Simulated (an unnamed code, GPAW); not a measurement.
**octane-1,8-dithiol between two Ag chains: relaxation, then transmission at several levels**

Aim: the conductance of octane-1,8-dithiol between two Ag chains after relaxation, and whether geometry, basis or functional moves it most.

Calculated with GPAW 26.7.0 and the unnamed code; unnamed-code plane waves; relaxation of the junction with the lead ends held; PAW set soft_1, in the first sound run; inputs show where later runs differ.

## (1) The structure

The cell holds 40 atoms: 14 Ag, 2 S, 16 H and 8 C. Its edges and angles: a = 12.661 Å, b = 9.598 Å, c = 47.999 Å, α = 90.0°, β = 90.0°, γ = 90.0°. Regions: left lead, 7 atoms (7 Ag); channel, 26 atoms (2 S, 16 H and 8 C); right lead, 7 atoms (7 Ag). Vacuum lies along a and b. The structure is stacked along c, and the current runs across the ab planes.

## (2) Relaxing the atoms

Transmission follows bond lengths closely, so the atoms between the held lead ends are relaxed first, from a slightly shaken start that lets symmetry break.

input.yaml

```yaml
crystal:
  lattice:
    - [12.6606483289, 0.0, 0.0]
    - [0.0, 9.5978701865, 0.0]
    - [0.0, 0.0, 47.9992297826]
  atoms:
    - { symbol: Ag, position: [0.5, 0.5, 0.027708778] }
    - { symbol: Ag, position: [0.5, 0.5, 0.0831263339] }
    - { symbol: Ag, position: [0.5, 0.5, 0.1385438898] }
    - { symbol: Ag, position: [0.5, 0.5, 0.1939614457] }
    - { symbol: Ag, position: [0.5, 0.5, 0.2493790016] }
    - { symbol: Ag, position: [0.4972937587, 0.4966575817, 0.304323264] }
    - { symbol: Ag, position: [0.5018213715, 0.4967557319, 0.3595728304] }
    - { symbol: S, position: [0.3399681693, 0.5797981853, 0.384039479] }
    - { symbol: H, position: [0.3418884572, 0.3801659584, 0.4157276791] }
    - { symbol: C, position: [0.3357531403, 0.4903252071, 0.4179481432] }
    - { symbol: H, position: [0.2535365067, 0.5126906879, 0.4273493117] }
    - { symbol: H, position: [0.5002359463, 0.5294474114, 0.4292938355] }
    - { symbol: C, position: [0.4226176359, 0.548827195, 0.4376746619] }
    - { symbol: H, position: [0.41133026, 0.6601725267, 0.4399392276] }
    - { symbol: H, position: [0.4286737582, 0.3652479777, 0.4636427722] }
    - { symbol: C, position: [0.416813254, 0.481187527, 0.4656338398] }
    - { symbol: H, position: [0.3329855947, 0.4967860422, 0.476351237] }
    - { symbol: H, position: [0.5786149657, 0.5178985546, 0.4765068024] }
    - { symbol: C, position: [0.504156853, 0.5326520778, 0.4854475038] }
    - { symbol: H, position: [0.4975263666, 0.6499001787, 0.4864206768] }
    - { symbol: H, position: [0.5092683802, 0.3585474746, 0.5118477359] }
    - { symbol: C, position: [0.4994197585, 0.4626879638, 0.5143646772] }
    - { symbol: H, position: [0.4199475166, 0.4821166355, 0.5242660912] }
    - { symbol: H, position: [0.6627841475, 0.5043735016, 0.5248541962] }
    - { symbol: C, position: [0.5785998101, 0.5221583935, 0.5326621821] }
    - { symbol: H, position: [0.5739366478, 0.6340338974, 0.535302868] }
    - { symbol: H, position: [0.5877389863, 0.3343981969, 0.5595712334] }
    - { symbol: C, position: [0.5808144437, 0.4485870309, 0.5624565684] }
    - { symbol: H, position: [0.4971182735, 0.4715792128, 0.5704788033] }
    - { symbol: H, position: [0.7409001129, 0.4829955242, 0.572662989] }
    - { symbol: C, position: [0.6627369816, 0.5061268546, 0.5816151986] }
    - { symbol: H, position: [0.6585874471, 0.6221962136, 0.5842128241] }
    - { symbol: S, position: [0.6625353886, 0.4272408093, 0.6152837419] }
    - { symbol: Ag, position: [0.5044558093, 0.4970023499, 0.6397002281] }
    - { symbol: Ag, position: [0.5030749196, 0.5022571298, 0.6955099943] }
    - { symbol: Ag, position: [0.5, 0.5, 0.7506209984] }
    - { symbol: Ag, position: [0.5, 0.5, 0.8060385543] }
    - { symbol: Ag, position: [0.5, 0.5, 0.8614561102] }
    - { symbol: Ag, position: [0.5, 0.5, 0.9168736661] }
    - { symbol: Ag, position: [0.5, 0.5, 0.972291222] }
kpoints:
  mp_grid: { grid: [1, 1, 2] }
hamiltonian:
  xc: pbe
  pseudopotentials: { kind: paw, paw: { folder: soft_1 } }
scf:
  occupations: { method: fermi_dirac, width: 0.1 }
relax:
  f_tol: 0.03
  max_steps: 80
  constraints: [{ sites: [0, 1, 2, 3, 4, 35, 36, 37, 38, 39] }]
```

The run is started by

```console
$ dft run input.yaml --threads 4 --pin off --max-ram 8192MiB --backend cpu --events-out ev --progress --plain --runs-dir out
```

Numbers of over 12 decimals in the logs are rounded to 6 here.

What it wrote:

```text
Engine: dft, x86_64-unknown-linux-gnu
Pseudopotentials: kind: paw
Pseudopotential: Ag, paw, valence charge 19, recommended cutoff 420 eV (normal), soft_1/Ag.paw
Pseudopotential: S, paw, valence charge 6, recommended cutoff 420 eV (normal), soft_1/S.paw
Pseudopotential: H, paw, valence charge 1, recommended cutoff 420 eV (normal), soft_1/H.paw
Pseudopotential: C, paw, valence charge 4, recommended cutoff 420 eV (normal), soft_1/C.paw
Functional definition: PBE
  parameter kappa = 0.804
  parameter beta = 0.066725
  exchange = pbe_x(kappa = kappa, mu = beta*pi^2/3)
  correlation = pbe_c(beta = beta)
Crystal: 40 atoms, lattice volume = 5832.639 Å³
Basis set: ecut = 420 eV, 113927 PW (Γ), exchange–correlation on 180×144×648 points (8 copies of the dense FFT grid, shifted against one another)
Bands: 203, of which v1, the nominal top of the filled ones, is band 163 counted from 1 (162 counted from 0)
Symmetry: 1 space group operations
Space group: P1 (ITA 1), of the structure as read, at distance tolerance 1.8e-4 Å
k-points: 2
Non-local potential: Ag, projectors of the file, l = 0: 3, l = 1: 2, l = 2: 2, l = 3: 1
Non-local potential: S, projectors of the file, l = 0: 2, l = 1: 2, l = 2: 1
Non-local potential: H, projectors of the file, l = 0: 2, l = 1: 1
Non-local potential: C, projectors of the file, l = 0: 2, l = 1: 2, l = 2: 1
PAW form: soft (Blöchl's): semilocal exchange-correlation on the pseudo side does not see the compensation charge
PAW one-centre angular grid: Ag, 590 points (default); XC on 64 Gauss nodes
PAW one-centre angular grid: S, 110 points (default); XC on 64 Gauss nodes
PAW one-centre angular grid: H, 110 points (default); XC on 64 Gauss nodes
PAW one-centre angular grid: C, 110 points (default); XC on 64 Gauss nodes
Initial density: superposition of atomic densities (neutral atoms: chi_scale 0, normalization atom)
Initial wavefunctions: pseudopotential atomic-orbital guess
Functional: x = pbe(κ = 0.804, μ = 0.219515), c = pbe(β = 0.066725)
SCF iter   1: F=—  HF=-110333.415488 eV  |F-HF|=—  |Δ(HF+E_count)|=         —  Δρ=2.39e-2  dr2=4.74e1  ethr=3.10e-3  ⟨swp⟩=8.5  Hψ=1937  notcnv=0  defer=35
preconditioner: auto → LDOS  [insulator: Δε(μ)=0.322 eV  Ē_g=7.627 eV  σ=0.100 eV  W_gap=0.67  n_scr=498 (ndim 8)  ℏωp=6.9 eV  f_vac=0.804  D(μ)=5.95/eV (n_scr^D=6)  ε∞_Penn≈1.8  β→1.0]
SCF iter   2: F=—  HF=-110357.423809 eV  |F-HF|=—  |Δ(HF+E_count)|=    2.40e1  Δρ=3.85e-2  dr2=4.80e2  ethr=3.10e-3  ⟨swp⟩=6.0  Hψ=1032  notcnv=0  defer=48  recentre
SCF iter   3: F=—  HF=-110321.529655 eV  |F-HF|=—  |Δ(HF+E_count)|=    3.59e1  Δρ=1.07e-2  dr2=1.27e1  ethr=3.10e-3  ⟨swp⟩=5.5  Hψ=1030  notcnv=0  defer=32
SCF iter   4: F=—  HF=-110318.780529 eV  |F-HF|=—  |Δ(HF+E_count)|=    2.75e0  Δρ=4.39e-3  dr2=3.04e0  ethr=3.10e-3  ⟨swp⟩=4.0  Hψ=949  notcnv=0  defer=46
SCF iter   5: F=—  HF=-110318.028828 eV  |F-HF|=—  |Δ(HF+E_count)|=   7.52e-1  Δρ=1.53e-3  dr2=1.12e0  ethr=9.33e-4  ⟨swp⟩=3.0  Hψ=730  notcnv=0  defer=47
SCF iter   6: F=—  HF=-110317.864555 eV  |F-HF|=—  |Δ(HF+E_count)|=   1.64e-1  Δρ=1.08e-3  dr2=5.29e-1  ethr=3.42e-4  ⟨swp⟩=2.0  Hψ=474  notcnv=0  defer=50
SCF iter   7: F=—  HF=-110317.710568 eV  |F-HF|=—  |Δ(HF+E_count)|=   1.54e-1  Δρ=6.80e-4  dr2=9.96e-2  ethr=1.62e-4  ⟨swp⟩=4.0  Hψ=1060  notcnv=0  defer=51
SCF iter   8: F=—  HF=-110317.680097 eV  |F-HF|=—  |Δ(HF+E_count)|=   3.05e-2  Δρ=4.06e-4  dr2=5.43e-2  ethr=3.05e-5  ⟨swp⟩=3.0  Hψ=689  notcnv=0  defer=52
SCF iter   9: F=—  HF=-110317.681464 eV  |F-HF|=—  |Δ(HF+E_count)|=   1.37e-3  Δρ=2.92e-4  dr2=2.42e-2  ethr=1.67e-5  ⟨swp⟩=2.0  Hψ=536  notcnv=0  defer=52
SCF iter  10: F=—  HF=-110317.672791 eV  |F-HF|=—  |Δ(HF+E_count)|=   8.67e-3  Δρ=8.82e-5  dr2=1.90e-3  ethr=7.43e-6  ⟨swp⟩=2.0  Hψ=560  notcnv=0  defer=52
SCF iter  11: F=—  HF=-110317.673061 eV  |F-HF|=—  |Δ(HF+E_count)|=   2.70e-4  Δρ=2.92e-5  dr2=5.15e-5  ethr=5.83e-7  ⟨swp⟩=2.0  Hψ=597  notcnv=0  defer=51
SCF iter  12: F=-110317.673067 eV  HF=-110317.673065 eV  |F-HF|=1.33e-6  |Δ(HF+E_count)|=   4.77e-6  Δρ=1.09e-5  dr2=9.67e-6  ethr=6.90e-9  ⟨swp⟩=5.0  Hψ=1488  notcnv=0
SCF 1 converged in 12 iterations: F = -110317.673067 eV  dr2 = 9.67e-6
  greatest PAW one-centre occupation: 1.001 electrons in one spin orbital (limit 2), on the Ag atom at site 33 (counted from 0), in its partial waves of l = 0
relax step   1: F+E_penalty+E_count = -110317.67306661 eV  Δ(F+E_penalty+E_count) = +0.000e0 eV  max|allowed force component| = 3.657e0 eV/Å  Δτ_max = 0.0000 Å  (12 SCF iters, dr2 threshold 2.25e-5 eV, accepted)
Initial density: handed on by an earlier stage of this run
Initial wavefunctions: those handed on with the density
iter 1 solved again at ethr=2.01e-4 eV; its pass at ethr=3.10e-3 eV (dr2=6.54e-1 eV) is discarded
SCF iter   1: F=—  HF=-110318.631543 eV  |F-HF|=—  |Δ(HF+E_count)|=         —  Δρ=4.44e-3  dr2=6.59e-1  ethr=2.01e-4  ⟨swp⟩=1.0  Hψ=1780  notcnv=0  defer=53
preconditioner: auto → LDOS  [insulator: Δε(μ)=0.317 eV  Ē_g=7.720 eV  σ=0.100 eV  W_gap=0.66  n_scr=498 (ndim 8)  ℏωp=7.1 eV  f_vac=0.824  D(μ)=7.01/eV (n_scr^D=6)  ε∞_Penn≈1.8  β→1.0]
SCF iter   2: F=—  HF=-110318.597042 eV  |F-HF|=—  |Δ(HF+E_count)|=   3.45e-2  Δρ=1.84e-3  dr2=2.77e-1  ethr=2.01e-4  ⟨swp⟩=3.0  Hψ=670  notcnv=0  defer=53
SCF iter   3: F=—  HF=-110318.522119 eV  |F-HF|=—  |Δ(HF+E_count)|=   7.49e-2  Δρ=7.69e-4  dr2=4.88e-2  ethr=8.48e-5  ⟨swp⟩=3.0  Hψ=766  notcnv=0  defer=54
SCF iter   4: F=—  HF=-110318.510164 eV  |F-HF|=—  |Δ(HF+E_count)|=   1.20e-2  Δρ=1.48e-4  dr2=1.49e-3  ethr=1.50e-5  ⟨swp⟩=2.5  Hψ=565  notcnv=0  defer=54
SCF iter   5: F=—  HF=-110318.510027 eV  |F-HF|=—  |Δ(HF+E_count)|=   1.37e-4  Δρ=5.12e-5  dr2=2.21e-4  ethr=4.59e-7  ⟨swp⟩=3.0  Hψ=745  notcnv=0  defer=54
SCF iter   6: F=-110318.510074 eV  HF=-110318.510043 eV  |F-HF|=3.05e-5  |Δ(HF+E_count)|=   1.65e-5  Δρ=1.56e-5  dr2=1.81e-5  ethr=3.07e-8  ⟨swp⟩=3.0  Hψ=1492  notcnv=0
SCF 2 converged in 6 iterations: F = -110318.510074 eV  dr2 = 1.81e-5
  greatest PAW one-centre occupation: 1.001 electrons in one spin orbital (limit 2), on the Ag atom at site 6 (counted from 0), in its partial waves of l = 0
relax step   2: F+E_penalty+E_count = -110318.51007397 eV  Δ(F+E_penalty+E_count) = -8.370e-1 eV  max|allowed force component| = 1.278e0 eV/Å  Δτ_max = 0.1681 Å  (6 SCF iters, dr2 threshold 1.00e-4 eV, accepted)
SCF iter   1: F=—  HF=-110318.723357 eV  |F-HF|=—  |Δ(HF+E_count)|=         —  Δρ=1.88e-3  dr2=1.55e-1  ethr=7.41e-4  ⟨swp⟩=6.0  Hψ=1162  notcnv=0  defer=39
[...]
relax step  25: F+E_penalty+E_count = -110319.31502739 eV  Δ(F+E_penalty+E_count) = -2.174e-3 eV  max|allowed force component| = 3.035e-2 eV/Å  Δτ_max = 0.0627 Å  (7 SCF iters, dr2 threshold 2.12e-6 eV, accepted)
SCF iter   1: F=—  HF=-110319.329257 eV  |F-HF|=—  |Δ(HF+E_count)|=         —  Δρ=1.72e-3  dr2=8.23e-2  ethr=2.59e-4  ⟨swp⟩=4.5  Hψ=945  notcnv=0  defer=49
preconditioner: auto → LDOS  [insulator: Δε(μ)=0.277 eV  Ē_g=7.695 eV  σ=0.100 eV  W_gap=0.58  n_scr=498 (ndim 8)  ℏωp=7.1 eV  f_vac=0.824  D(μ)=9.02/eV (n_scr^D=14)  ε∞_Penn≈1.9  β→1.0]
SCF iter   2: F=—  HF=-110319.319287 eV  |F-HF|=—  |Δ(HF+E_count)|=   9.97e-3  Δρ=4.36e-4  dr2=1.63e-2  ethr=2.52e-5  ⟨swp⟩=3.0  Hψ=797  notcnv=0  defer=49
SCF iter   3: F=—  HF=-110319.315612 eV  |F-HF|=—  |Δ(HF+E_count)|=   3.67e-3  Δρ=1.70e-4  dr2=2.37e-3  ethr=5.00e-6  ⟨swp⟩=3.0  Hψ=756  notcnv=0  defer=49
SCF iter   4: F=—  HF=-110319.315170 eV  |F-HF|=—  |Δ(HF+E_count)|=   4.42e-4  Δρ=5.20e-5  dr2=1.87e-4  ethr=7.27e-7  ⟨swp⟩=3.0  Hψ=642  notcnv=0  defer=49
SCF iter   5: F=—  HF=-110319.315239 eV  |F-HF|=—  |Δ(HF+E_count)|=   6.81e-5  Δρ=3.29e-5  dr2=7.18e-5  ethr=5.74e-8  ⟨swp⟩=3.0  Hψ=697  notcnv=0  defer=49
SCF iter   6: F=—  HF=-110319.315708 eV  |F-HF|=—  |Δ(HF+E_count)|=   4.70e-4  Δρ=8.58e-6  dr2=5.79e-6  ethr=2.20e-8  ⟨swp⟩=2.0  Hψ=644  notcnv=0  defer=49
SCF iter   7: F=—  HF=-110319.315718 eV  |F-HF|=—  |Δ(HF+E_count)|=   9.57e-6  Δρ=3.48e-6  dr2=9.00e-7  ethr=1.78e-9  ⟨swp⟩=2.0  Hψ=570  notcnv=0  defer=49
SCF iter   8: F=—  HF=-110319.315720 eV  |F-HF|=—  |Δ(HF+E_count)|=   1.90e-6  Δρ=1.51e-6  dr2=2.36e-7  ethr=2.76e-10  ⟨swp⟩=2.0  Hψ=642  notcnv=0  defer=49
SCF iter   9: F=-110319.315720 eV  HF=-110319.315720 eV  |F-HF|=1.20e-7  |Δ(HF+E_count)|=   1.51e-8  Δρ=7.99e-7  dr2=7.23e-8  ethr=3.07e-11  ⟨swp⟩=5.0  Hψ=1458  notcnv=0
SCF 26 converged in 9 iterations: F = -110319.315720 eV  dr2 = 7.23e-8
relax step  26: F+E_penalty+E_count = -110319.31571987 eV  Δ(F+E_penalty+E_count) = -6.925e-4 eV  max|allowed force component| = 1.521e-2 eV/Å  Δτ_max = 0.0524 Å  (9 SCF iters, accepted)
SCF converged after 9 iterations
Free energy (F): -110319.315720 eV
Harris-Foulkes:  -110319.315720 eV  (|F-HF|=1.20e-7)
Internal energy: -110319.010503 eV  (E = F + TS)
E sigma→0 (E₀):  -110319.163112 eV
Entropy (-TS):   -0.305217 eV (-7.630 meV/atom)
Fermi energy:    -3.832389 eV
--- Per-component energies (eV) ---
  E_band       = -9131.638282
  E_kinetic    = 7706.617406
  E_local      = -119301.824559  (includes V_loc(G=0)·N_el)
  E_nonlocal   = 727.770200
  E_hartree    = 56248.344542
  E_xc         = -2894.332631
  E_vxc        = -3587.954144  (∫ρ·V_xc dr)
  E_paw        = -57445.230138  (= ΣΔE_a)
  E_vpaw       = -7172.915943  (= ΣTr[D̂ρ^β])
  E_aug_tail   = -0.011889  (compensation charges beyond the density's cutoff)
  E_ewald      = 4639.656565
  E_smearing   = -0.305217  (= −TS)
  E_closure    = -0.000000  (closes the sum)
  Σ components = -110319.315720   (vs F -110319.315720, Δ=0.00e0)
--- Forces (eV/Å), atoms counted from 1 ---
  atom   1  Ag    -0.00065748    -0.00015798     0.02877861
  atom   2  Ag     0.00081677     0.00025287    -0.03684801
  atom   3  Ag     0.01827367     0.00436927     0.05710944
  atom   4  Ag    -0.04630494    -0.01270356    -0.07594057
  atom   5  Ag     0.02937570     0.00775499     0.25667736
  atom   6  Ag     0.00336564     0.00298508     0.00055457
  atom   7  Ag    -0.00477141    -0.00282074    -0.00549680
  atom   8  S      0.00648975     0.01057501    -0.00564034
  atom   9  H      0.00088856     0.00073099     0.00030225
  atom  10  C     -0.00481529    -0.01521088     0.00193342
  atom  11  H     -0.00229477     0.00095494    -0.00055636
  atom  12  H      0.00218194     0.00041369    -0.00075608
  atom  13  C     -0.00045644     0.00661397     0.00709558
  atom  14  H     -0.00169977    -0.00030249    -0.00121091
  atom  15  H     -0.00214216     0.00395479     0.00154178
  atom  16  C     -0.00067570    -0.00769637    -0.00387655
  atom  17  H      0.00288841     0.00035767     0.00040578
  atom  18  H     -0.00240978     0.00008682    -0.00058765
  atom  19  C      0.00041838     0.00721310     0.00165486
  atom  20  H      0.00121395    -0.00350193    -0.00161026
  atom  21  H     -0.00134475     0.00362294     0.00160481
  atom  22  C     -0.00009019    -0.00687317    -0.00217069
  atom  23  H      0.00247954     0.00003001     0.00057973
  atom  24  H     -0.00317634    -0.00035541    -0.00058836
  atom  25  C      0.00029665     0.00692381     0.00276750
  atom  26  H      0.00221174    -0.00424136    -0.00143782
  atom  27  H      0.00167023     0.00078750     0.00133293
  atom  28  C      0.00137683    -0.00455021    -0.00811471
  atom  29  H     -0.00197045    -0.00042520     0.00090083
  atom  30  H      0.00140505    -0.00072221    -0.00012432
  atom  31  C      0.00458589     0.01073100    -0.00068837
  atom  32  H     -0.00083922    -0.00108454    -0.00034402
  atom  33  S     -0.00633060    -0.00814627     0.00431220
  atom  34  Ag     0.00364436     0.00258962     0.00678760
  atom  35  Ag    -0.00203827    -0.00267011     0.00021015
  atom  36  Ag    -0.02954018    -0.00787657    -0.25519801
  atom  37  Ag     0.04634845     0.01292322     0.07553906
  atom  38  Ag    -0.01820458    -0.00443456    -0.05690773
  atom  39  Ag    -0.00082041    -0.00025778     0.03675457
  atom  40  Ag     0.00065503     0.00016064    -0.02874655
  max |Σ_I F_I| component: 3.78e-6 eV/Å
--- Relaxed structure (26 steps of the walk, 26 accepted, 0 SCFs on fresh bases) ---
  F+E_penalty+E_count = -110319.31571987 eV   max|allowed force component| = 1.521e-2 eV/Å
  atoms:
    - { symbol: Ag, position: [0.5, 0.5, 0.027709] }
    - { symbol: Ag, position: [0.5, 0.5, 0.0831263339] }
    - { symbol: Ag, position: [0.5, 0.5, 0.1385438898] }
    - { symbol: Ag, position: [0.5, 0.5, 0.193961] }
    - { symbol: Ag, position: [0.5, 0.5, 0.249379] }
    - { symbol: Ag, position: [0.365762, 0.458494, 0.290528] }
    - { symbol: Ag, position: [0.493242, 0.522036, 0.333003] }
    - { symbol: S, position: [0.525139, 0.619412, 0.377260] }
    - { symbol: H, position: [0.540816, 0.402333, 0.403120] }
    - { symbol: C, position: [0.493960, 0.497845, 0.405695] }
    - { symbol: H, position: [0.410114, 0.469013, 0.404201] }
    - { symbol: H, position: [0.601224, 0.596117, 0.434638] }
    - { symbol: C, position: [0.517123, 0.567004, 0.433869] }
    - { symbol: H, position: [0.472367, 0.665202, 0.435192] }
    - { symbol: H, position: [0.534501, 0.376031, 0.457667] }
    - { symbol: C, position: [0.490158, 0.474731, 0.459078] }
    - { symbol: H, position: [0.405821, 0.446094, 0.458276] }
    - { symbol: H, position: [0.598444, 0.572890, 0.487949] }
    - { symbol: C, position: [0.513982, 0.544865, 0.487170] }
    - { symbol: H, position: [0.470283, 0.644143, 0.488400] }
    - { symbol: H, position: [0.530285, 0.355851, 0.511421] }
    - { symbol: C, position: [0.486589, 0.455131, 0.512652] }
    - { symbol: H, position: [0.402126, 0.427109, 0.511873] }
    - { symbol: H, position: [0.594762, 0.553861, 0.541550] }
    - { symbol: C, position: [0.510419, 0.525258, 0.540744] }
    - { symbol: H, position: [0.466094, 0.623973, 0.542155] }
    - { symbol: H, position: [0.528159, 0.334756, 0.564622] }
    - { symbol: C, position: [0.483426, 0.432972, 0.565948] }
    - { symbol: H, position: [0.399318, 0.403897, 0.565179] }
    - { symbol: H, position: [0.590447, 0.530991, 0.595614] }
    - { symbol: C, position: [0.506610, 0.502098, 0.594125] }
    - { symbol: H, position: [0.459701, 0.597550, 0.596720] }
    - { symbol: S, position: [0.475579, 0.380343, 0.622541] }
    - { symbol: Ag, position: [0.506984, 0.477972, 0.666791] }
    - { symbol: Ag, position: [0.633722, 0.542130, 0.709377] }
    - { symbol: Ag, position: [0.5, 0.5, 0.7506209984] }
    - { symbol: Ag, position: [0.5, 0.5, 0.8060385543] }
    - { symbol: Ag, position: [0.5, 0.5, 0.8614561102] }
    - { symbol: Ag, position: [0.5, 0.5, 0.916874] }
    - { symbol: Ag, position: [0.5, 0.5, 0.972291] }
```

Wall time 24 min (4 threads of Intel Xeon Platinum 8259CL at 2.50GHz (Skylake/Cascade Lake), shared host); peak memory 6.8 GiB.

The steps of the relaxation (22 of 26):

| step | energy less that of the first step (eV) | largest force component (eV/Å) |
| --- | --- | --- |
| 1 | 0.0000 | 3.6566 |
| 2 | -0.8370 | 1.2785 |
| 3 | -1.0167 | 0.3464 |
| 5 | -1.1291 | 0.1081 |
| 6 | -1.1789 | 0.0647 |
| 7 | -1.2223 | 0.0925 |
| 8 | -1.2600 | 0.1097 |
| 9 | -1.2916 | 0.1743 |
| 11 | -1.3429 | 0.1846 |
| 12 | -1.3690 | 0.2417 |
| 13 | -1.4079 | 0.1914 |
| 14 | -1.4469 | 0.1153 |
| 15 | -1.4796 | 0.1184 |
| 16 | -1.5116 | 0.1158 |
| 18 | -1.5658 | 0.1299 |
| 19 | -1.5871 | 0.1398 |
| 20 | -1.6041 | 0.1541 |
| 21 | -1.6192 | 0.1567 |
| 22 | -1.6235 | 0.1726 |
| 24 | -1.6398 | 0.0799 |
| 25 | -1.6420 | 0.0303 |
| 26 | -1.6427 | 0.0152 |

The atoms that moved most (Å):

```
atom      dx      dy      dz  length
 H32  -2.518  -0.237   0.600   2.599
  H9   2.519   0.213  -0.605   2.599
 S33  -2.367  -0.450   0.348   2.434
  S8   2.344   0.380  -0.325   2.397
 H11   1.982  -0.419  -1.111   2.311
 H30  -1.905   0.461   1.102   2.248
 C10   2.003   0.072  -0.588   2.089
 C31  -1.977  -0.039   0.600   2.066
```

Numbers from this step:

* free energy: -110319.3157 eV
* smearing term TS: 0.3052 eV
* symmetry operations: 1

The relaxation lowered the energy of the cell by 1.64 eV.

[end of part 1 of 4]

[Logs are printed without paths, hosts, clocks, repeated set-up lines and the standing remarks that a program may print on its own settings, such as how far it seeks lower states.]

[Hosts, paths, dates, database ids (printed as entryN), source tags and the programs' standing remarks are cut or masked in the printed files.]
